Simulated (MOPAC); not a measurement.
**PM7 on KYSe2: a test of settings**

Aim: start from a run with usual settings and see what each changed setting does to the results.

Program: MOPAC 23.2.5. Level of theory: PM7, atoms fixed, no spin polarisation. These are calculated values, not measurements.

## 1. The structure to begin with

Symmetry: P4/mmm, No. 123, tetragonal system. Conventional cell: a = 4.320 Å, b = 4.320 Å, c = 5.868 Å, α = 90.00°, β = 90.00°, γ = 90.00°. Around K (site symmetry 4/mmm) lie 6 Se at 2.93 to 3.05 Å. Se (site symmetry 4/mmm) has 2 K at 2.93 Å and 4 Y at 3.05 Å as nearest neighbours. Around Y (site symmetry 4/mmm) lie 6 Se at 2.93 to 3.05 Å. Around Se (site symmetry 4/mmm) lie 2 Y at 2.93 Å and 4 K at 3.05 Å.

Structure file:

```cif
data_structure
_symmetry_space_group_name_H-M 'P4/mmm'
_symmetry_Int_Tables_number 123
_cell_length_a 4.3197
_cell_length_b 4.3197
_cell_length_c 5.8683
_cell_angle_alpha 90.000
_cell_angle_beta 90.000
_cell_angle_gamma 90.000
_cell_volume 109.50
loop_
_atom_site_label
_atom_site_type_symbol
_atom_site_symmetry_multiplicity
_atom_site_Wyckoff_symbol
_atom_site_fract_x
_atom_site_fract_y
_atom_site_fract_z
_atom_site_occupancy
K1 K 1 a 0.00000 0.00000 0.00000 1
Se1 Se 1 b 0.00000 0.00000 0.50000 1
Y1 Y 1 d 0.50000 0.50000 0.50000 1
Se2 Se 1 c 0.50000 0.50000 0.00000 1
```

The structure type (I-III-VI2 or I-V-VI2 ordering on rocksalt lattice) is imposed and need not be the compound's stable one.

## 2. The reference run

The gap of PM6 and PM7 is a difference of Hartree-Fock-like orbital energies, with no screening; it often comes out too large, and it hangs on the parameters.

Contents of run.mop:

```
PM7 1SCF GRADIENTS AUX(PRECISION=6) THREADS=1
crystal as a cluster of 2x2x2 conventional cells

K 0.000000 1 0.000000 1 0.000000 1
Se 0.000000 1 0.000000 1 2.934138 1
Y 2.159873 1 2.159873 1 2.934138 1
Se 2.159873 1 2.159873 1 0.000000 1
K 0.000000 1 0.000000 1 5.868276 1
Se 0.000000 1 0.000000 1 8.802414 1
Y 2.159873 1 2.159873 1 8.802414 1
Se 2.159873 1 2.159873 1 5.868276 1
K 0.000000 1 4.319746 1 0.000000 1
Se 0.000000 1 4.319746 1 2.934138 1
Y 2.159873 1 6.479620 1 2.934138 1
Se 2.159873 1 6.479620 1 0.000000 1
K 0.000000 1 4.319746 1 5.868276 1
Se 0.000000 1 4.319746 1 8.802414 1
Y 2.159873 1 6.479620 1 8.802414 1
Se 2.159873 1 6.479620 1 5.868276 1
K 4.319746 1 0.000000 1 0.000000 1
Se 4.319746 1 0.000000 1 2.934138 1
Y 6.479620 1 2.159873 1 2.934138 1
Se 6.479620 1 2.159873 1 0.000000 1
K 4.319746 1 0.000000 1 5.868276 1
Se 4.319746 1 0.000000 1 8.802414 1
Y 6.479620 1 2.159873 1 8.802414 1
Se 6.479620 1 2.159873 1 5.868276 1
K 4.319746 1 4.319746 1 0.000000 1
Se 4.319746 1 4.319746 1 2.934138 1
Y 6.479620 1 6.479620 1 2.934138 1
Se 6.479620 1 6.479620 1 0.000000 1
K 4.319746 1 4.319746 1 5.868276 1
Se 4.319746 1 4.319746 1 8.802414 1
Y 6.479620 1 6.479620 1 8.802414 1
Se 6.479620 1 6.479620 1 5.868276 1
Tv 8.639493 1 0.000000 1 0.000000 1
Tv 0.000000 1 8.639493 1 0.000000 1
Tv 0.000000 1 0.000000 1 11.736552 1
```

Run with:

```sh
> mopac run.mop
```

The program printed (excerpt; [...] marks lines left out):

```text
[...]
           Empirical Formula: K8 Se16 Y8  =    32 atoms
[...]
     SCF FIELD WAS ACHIEVED
[...]
                                                       MOPAC v23.2.5 Linux
          FINAL HEAT OF FORMATION =       4884.69751 KCAL/MOL =   20437.57439 KJ/MOL
          H.o.F. per unit cell    =        610.58719 KCAL, for 8 unit cells, unit cell = K1 Se2 Y1
          GRADIENT NORM           =       2950.11904          =       521.51230 PER ATOM
          IONIZATION POTENTIAL    =         10.736374 EV
          HOMO LUMO ENERGIES (EV) =        -10.736 -8.791
          NO. OF FILLED LEVELS    =         64
          MOLECULAR WEIGHT        =       2287.3936         POINT GROUP:  Cs
          VOLUME OF UNIT CELL     =        876.026 CUBIC ANGSTROMS
          DENSITY                 =          4.336 GRAMS/CC
                              A   =          8.639 ANGSTROMS
                              B   =          8.639 ANGSTROMS
                              C   =         11.737 ANGSTROMS
[...]
                             CARTESIAN COORDINATES
   1    K        0.000000000     0.000000000     0.000000000
   2   Se        0.000000000     0.000000000     2.934138000
   3    Y        2.159873000     2.159873000     2.934138000
   4   Se        2.159873000     2.159873000     0.000000000
   5    K        0.000000000     0.000000000     5.868276000
   6   Se        0.000000000     0.000000000     8.802414000
   7    Y        2.159873000     2.159873000     8.802414000
   8   Se        2.159873000     2.159873000     5.868276000
   9    K        0.000000000     4.319746000     0.000000000
  10   Se        0.000000000     4.319746000     2.934138000
  11    Y        2.159873000     6.479620000     2.934138000
  12   Se        2.159873000     6.479620000     0.000000000
  13    K        0.000000000     4.319746000     5.868276000
[...]
              NET ATOMIC CHARGES AND DIPOLE CONTRIBUTIONS
  ATOM NO.   TYPE          CHARGE      No. of ELECS.   s-Pop       p-Pop       d-Pop
    1          K           0.654150        0.3458     0.00011     0.34574
    2         Se          -1.035535        7.0355     1.95163     5.08391
    3          Y           1.389949        1.6101     0.78271     0.82626     0.00108
    4         Se          -1.008182        7.0082     1.94430     5.06388
    5          K           0.653880        0.3461     0.00011     0.34601
    6         Se          -1.035543        7.0355     1.95163     5.08392
    7          Y           1.389959        1.6100     0.78271     0.82625     0.00108
    8         Se          -1.006804        7.0068     1.94432     5.06249
    9          K           0.653095        0.3469     0.00011     0.34679
   10         Se          -1.035115        7.0351     1.95108     5.08403
   11          Y           1.389787        1.6102     0.78307     0.82607     0.00108
   12         Se          -1.008203        7.0082     1.94431     5.06390
[...]
 * JOB ENDED NORMALLY *
[...]
```

Run time: 3.2 s. Hardware: 1 thread of Arm Neoverse N1, shared host; peak memory 0.018 GiB.

Gap 1.95 eV. The 32 atoms of the cluster fold only a few k-points onto the zone centre, so gap and energy may not be converged in the cluster's size. The state is unphysical (a heat of formation of +153 kcal/mol an atom), so these numbers say nothing of the crystal.

## 3. Change: method = MNDOD

run.mop: that of step 2 with these lines changed.

```diff
@@ -1,2 +1,2 @@
-PM7 1SCF GRADIENTS AUX(PRECISION=6) THREADS=1
+MNDOD 1SCF GRADIENTS AUX(PRECISION=6) THREADS=1
 crystal as a cluster of 2x2x2 conventional cells
```

Run with:

```sh
> mopac run.mop
```

The program printed:

```text
[... start of the log left out ...]
    25         K          4.3197      4.3197      0.0000
    26        Se          4.3197      4.3197      2.9341
    27         Y          6.4796      6.4796      2.9341
    28        Se          6.4796      6.4796      0.0000
    29         K          4.3197      4.3197      5.8683
    30        Se          4.3197      4.3197      8.8024
    31         Y          6.4796      6.4796      8.8024
    32        Se          6.4796      6.4796      5.8683

 DATA ARE NOT AVAILABLE FOR ELEMENT NO. 19
 DATA ARE NOT AVAILABLE FOR ELEMENT NO. 34
 DATA ARE NOT AVAILABLE FOR ELEMENT NO. 39

          SOME ELEMENTS HAVE BEEN SPECIFIED FOR WHICH
          NO PARAMETERS ARE AVAILABLE.  CALCULATION STOPPED.

          Parameters for some elements are missing

           Empirical Formula: K8 Se16 Y8  =    32 atoms

 ******************************************************************************
 *                                                                            *
 *     Error and normal termination messages reported in this calculation     *
 *                                                                            *
 * Parameters for some elements are missing                                   *
 * JOB ENDED NORMALLY                                                         *
 *                                                                            *
 ******************************************************************************

 TOTAL JOB TIME:             0.01 SECONDS

 == MOPAC DONE ==
```

Wall time 0.07 s (1 thread of Arm Neoverse N1, shared host); peak memory 0.013 GiB.

The program refused the job: «Parameters for some elements are missing».

## 4. Change: method = RM1

run.mop: that of step 3 with these lines changed.

```diff
@@ -1,2 +1,2 @@
-MNDOD 1SCF GRADIENTS AUX(PRECISION=6) THREADS=1
+RM1 1SCF GRADIENTS AUX(PRECISION=6) THREADS=1
 crystal as a cluster of 2x2x2 conventional cells
```

Run with:

```sh
> mopac run.mop
```

The program printed:

```text
[... start of the log left out ...]
    25         K          4.3197      4.3197      0.0000
    26        Se          4.3197      4.3197      2.9341
    27         Y          6.4796      6.4796      2.9341
    28        Se          6.4796      6.4796      0.0000
    29         K          4.3197      4.3197      5.8683
    30        Se          4.3197      4.3197      8.8024
    31         Y          6.4796      6.4796      8.8024
    32        Se          6.4796      6.4796      5.8683

 DATA ARE NOT AVAILABLE FOR ELEMENT NO. 19
 DATA ARE NOT AVAILABLE FOR ELEMENT NO. 34
 DATA ARE NOT AVAILABLE FOR ELEMENT NO. 39

          SOME ELEMENTS HAVE BEEN SPECIFIED FOR WHICH
          NO PARAMETERS ARE AVAILABLE.  CALCULATION STOPPED.

          Parameters for some elements are missing

           Empirical Formula: K8 Se16 Y8  =    32 atoms

 ******************************************************************************
 *                                                                            *
 *     Error and normal termination messages reported in this calculation     *
 *                                                                            *
 * Parameters for some elements are missing                                   *
 * JOB ENDED NORMALLY                                                         *
 *                                                                            *
 ******************************************************************************

 TOTAL JOB TIME:             0.01 SECONDS

 == MOPAC DONE ==
```

Run time: 0.07 s. Hardware: 1 thread of Arm Neoverse N1, shared host; peak memory 0.013 GiB.

The program refused the job: «Parameters for some elements are missing».

## 5. Change: method = PM6-ORG

run.mop: that of step 4 with these lines changed.

```diff
@@ -1,2 +1,2 @@
-RM1 1SCF GRADIENTS AUX(PRECISION=6) THREADS=1
+PM6-ORG 1SCF GRADIENTS AUX(PRECISION=6) THREADS=1
 crystal as a cluster of 2x2x2 conventional cells
```

Run with:

```sh
> mopac run.mop
```

The program printed:

```text
[... start of the log left out ...]
    20        Se          6.4796      2.1599      0.0000
    21         K          4.3197      0.0000      5.8683
    22        Se          4.3197      0.0000      8.8024
    23         Y          6.4796      2.1599      8.8024
    24        Se          6.4796      2.1599      5.8683
    25         K          4.3197      4.3197      0.0000
    26        Se          4.3197      4.3197      2.9341
    27         Y          6.4796      6.4796      2.9341
    28        Se          6.4796      6.4796      0.0000
    29         K          4.3197      4.3197      5.8683
    30        Se          4.3197      4.3197      8.8024
    31         Y          6.4796      6.4796      8.8024
    32        Se          6.4796      6.4796      5.8683

          DATA ARE NOT AVAILABLE FOR ELEMENT NO. 39

          Parameters for some elements are missing

           Empirical Formula: K8 Se16 Y8  =    32 atoms

 ******************************************************************************
 *                                                                            *
 *     Error and normal termination messages reported in this calculation     *
 *                                                                            *
 * Parameters for some elements are missing                                   *
 * JOB ENDED NORMALLY                                                         *
 *                                                                            *
 ******************************************************************************

 TOTAL JOB TIME:             0.01 SECONDS

 == MOPAC DONE ==
```

It took 0.07 s on 1 thread of Arm Neoverse N1, shared host; peak memory 0.013 GiB.

The program refused the job: «Parameters for some elements are missing».

## 6. Change: CUTOFP = 10

run.mop: that of step 5 with these lines changed.

```diff
@@ -1,2 +1,2 @@
-PM6-ORG 1SCF GRADIENTS AUX(PRECISION=6) THREADS=1
+PM7 1SCF CUTOFP=10 GRADIENTS AUX(PRECISION=6) THREADS=1
 crystal as a cluster of 2x2x2 conventional cells
```

Run with:

```sh
> mopac run.mop
```

The program printed (excerpt; [...] marks lines left out):

```text
[...]
           Empirical Formula: K8 Se16 Y8  =    32 atoms
[...]
     SCF FIELD WAS ACHIEVED
[...]
                                                       MOPAC v23.2.5 Linux
          FINAL HEAT OF FORMATION =       4891.14495 KCAL/MOL =   20464.55045 KJ/MOL
          H.o.F. per unit cell    =        611.39312 KCAL, for 8 unit cells, unit cell = K1 Se2 Y1
          GRADIENT NORM           =       2902.33205          =       513.06468 PER ATOM
          IONIZATION POTENTIAL    =         10.726062 EV
          HOMO LUMO ENERGIES (EV) =        -10.726 -8.785
          NO. OF FILLED LEVELS    =         64
          MOLECULAR WEIGHT        =       2287.3936         POINT GROUP:  Cs
          VOLUME OF UNIT CELL     =        876.026 CUBIC ANGSTROMS
          DENSITY                 =          4.336 GRAMS/CC
                              A   =          8.639 ANGSTROMS
                              B   =          8.639 ANGSTROMS
                              C   =         11.737 ANGSTROMS
[...]
              NET ATOMIC CHARGES AND DIPOLE CONTRIBUTIONS
  ATOM NO.   TYPE          CHARGE      No. of ELECS.   s-Pop       p-Pop       d-Pop
    1          K           0.651515        0.3485     0.00011     0.34837
    2         Se          -1.021901        7.0219     1.95103     5.07087
    3          Y           1.387474        1.6125     0.78345     0.82799     0.00109
    4         Se          -1.016683        7.0167     1.94468     5.07200
    5          K           0.651304        0.3487     0.00011     0.34858
    6         Se          -1.021912        7.0219     1.95103     5.07088
    7          Y           1.387483        1.6125     0.78345     0.82798     0.00109
    8         Se          -1.016045        7.0160     1.94469     5.07136
    9          K           0.650455        0.3495     0.00011     0.34943
   10         Se          -1.021118        7.0211     1.95049     5.07062
   11          Y           1.387340        1.6127     0.78379     0.82778     0.00109
   12         Se          -1.016775        7.0168     1.94469     5.07209
[...]
 * JOB ENDED NORMALLY *
[...]
```

Run time: 1.7 s. Hardware: 1 thread of Arm Neoverse N1, shared host; peak memory 0.015 GiB.

Against the reference run the gap moves by 0.00 eV and the energy by +8.7 meV/atom. The state is unphysical (a heat of formation of +153 kcal/mol an atom), so these numbers say nothing of the crystal.

## 7. Change: CHARGE = 2

run.mop: that of step 6 with these lines changed.

```diff
@@ -1,2 +1,2 @@
-PM7 1SCF CUTOFP=10 GRADIENTS AUX(PRECISION=6) THREADS=1
+PM7 1SCF CHARGE=2 GRADIENTS AUX(PRECISION=6) THREADS=1
 crystal as a cluster of 2x2x2 conventional cells
```

Run with:

```sh
> mopac run.mop
```

The program printed:

```text
[... start of the log left out ...]
                              PM7 CALCULATION RESULTS

 *******************************************************************************
 *  PM7        - The PM7 Hamiltonian to be used
 *
 *
 *
 *                 CHARGE ON SYSTEM = +2
 *
 *
 *

          INFINITE SYSTEMS MUST HAVE A ZERO CHARGE ON THE UNIT CELL

          Unit cell has a charge. Correct fault and re-submit
 *
 *  Errors detected in keywords.  Job stopped here to avoid wasting time.
 *
 *******************************************************************************

 ******************************************************************************
 *                                                                            *
 *     Error and normal termination messages reported in this calculation     *
 *                                                                            *
 * Unit cell has a charge. Correct fault and re-submit                        *
 * JOB ENDED NORMALLY                                                         *
 *                                                                            *
 ******************************************************************************

 TOTAL JOB TIME:             0.00 SECONDS

 == MOPAC DONE ==
```

Run time: 0.07 s. Hardware: 1 thread of Arm Neoverse N1, shared host; peak memory 0.013 GiB.

The program refused the job: «Unit cell has a charge. Correct fault and re-submit».

## 8. Change: cluster = 1x1x1

Contents of run.mop:

```
PM7 1SCF GRADIENTS AUX(PRECISION=6) THREADS=1
crystal as a cluster of 1x1x1 conventional cells

K 0.000000 1 0.000000 1 0.000000 1
Se 0.000000 1 0.000000 1 2.934138 1
Y 2.159873 1 2.159873 1 2.934138 1
Se 2.159873 1 2.159873 1 0.000000 1
Tv 4.319746 1 0.000000 1 0.000000 1
Tv 0.000000 1 4.319746 1 0.000000 1
Tv 0.000000 1 0.000000 1 5.868276 1
```

Run with:

```sh
> mopac run.mop
```

The program printed:

```text
[... start of the log left out ...]

          CARTESIAN COORDINATES

    NO.       ATOM           X           Y           Z

     1         K          0.0000      0.0000      0.0000
     2        Se          0.0000      0.0000      2.9341
     3         Y          2.1599      2.1599      2.9341
     4        Se          2.1599      2.1599      0.0000

 General Reference for PM7:
 "Optimization of Parameters for Semiempirical Methods VI: More Modifications to the
 NDDO Approximations and Re-optimization of Parameters", J. J. P. Stewart, J. Mol. Mod., 1:32, 19 (2013)

           Empirical Formula: K Se2 Y  =     4 atoms

          Excessive size of lattice vector summation
          To avoid this problem, pack atoms more tightly in the central unit cell (try MAKPOL)
          To over-ride this safety check, add keyword 'GEO-OK'

 ******************************************************************************
 *                                                                            *
 *     Error and normal termination messages reported in this calculation     *
 *                                                                            *
 * Excessive size of lattice vector summation                                 *
 * JOB ENDED NORMALLY                                                         *
 *                                                                            *
 ******************************************************************************

 TOTAL JOB TIME:             0.01 SECONDS

 == MOPAC DONE ==
```

Wall time 0.07 s (1 thread of Arm Neoverse N1, shared host); peak memory 0.013 GiB.

The program refused the job: «Excessive size of lattice vector summation».

(Part 1 of 2 ends here.)
